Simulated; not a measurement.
**YSb: a single-point run**

Wanted: a converged single-point run for YSb, and a check of what comes out. The structure is shown as the input types it. The cell is built on a prototype (zincblende) and needn't be the phase found in nature.

Computed with an electronic-structure code (density functional or hybrid calculation with the settings of its input, plane waves (as first typed), unless a step's input says otherwise).

1 further run of the same task is left out (it didn't finish).

### Step 1. The system as given

Symmetry: F-43m, No. 216, cubic system. Conventional cell: a = 6.937 Å, b = 6.937 Å, c = 6.937 Å, α = 90.00°, β = 90.00°, γ = 90.00°. Y (site symmetry -43m) has 4 Sb at 3.00 Å as nearest neighbours. Sb (site symmetry -43m) has 4 Y at 3.00 Å as nearest neighbours.

Structure file:

```cif
data_structure
_symmetry_space_group_name_H-M 'P 1'
_symmetry_Int_Tables_number 1
_cell_length_a 4.9049
_cell_length_b 4.9049
_cell_length_c 4.9049
_cell_angle_alpha 60.000
_cell_angle_beta 60.000
_cell_angle_gamma 60.000
_cell_volume 83.44
loop_
_atom_site_label
_atom_site_type_symbol
_atom_site_fract_x
_atom_site_fract_y
_atom_site_fract_z
_atom_site_occupancy
Y1 Y 0.00000 0.00000 0.00000 1
Sb1 Sb 0.25000 0.25000 0.25000 1
```

### Step 2. The calculation

File input.yaml:

```yaml
crystal:
  lattice:
    - [0.0, 3.4682596704, 3.4682596704]
    - [3.4682596704, 0.0, 3.4682596704]
    - [3.4682596704, 3.4682596704, 0.0]
  atoms:
    - { symbol: "Y", position: [0.0, 0.0, 0.0] }
    - { symbol: Sb, position: [0.25, 0.25, 0.25] }
kpoints:
  mp_grid: { grid: [4, 4, 4] }
hamiltonian:
  xc: pbe
scf:
  occupations: { method: cold, width: 1.5 }
  n_extra_bands: 4
output:
  forces: true
  stress: true
  eigenvalues: true
```

On the command line:

```console
dft run input.yaml --threads 4 --pin off --max-ram 3686MiB --backend cpu --events-out ev --progress --plain --runs-dir out
```

Q: Will this input give a usable result? If not, why, and what should change?

This run ends as converged. Convergence says nothing about whether the input makes sense.

In the input, scf.occupations.method is cold; scf.occupations.width is 1.5. The width is far wider than usual, so occupations near the Fermi level are blurred and the entropy term grows.

To check: delete scf.occupations.width (the default then holds) and set scf.occupations.method to fixed.

Of two timed runs behind this (inputs of 2 atoms), the shorter took 0.57 s of wall time and the longer 0.75 s, on 4 threads of Arm Neoverse V1. Of these: PBE single point, 0.57 s. The hosts were shared, and the program was a development build.
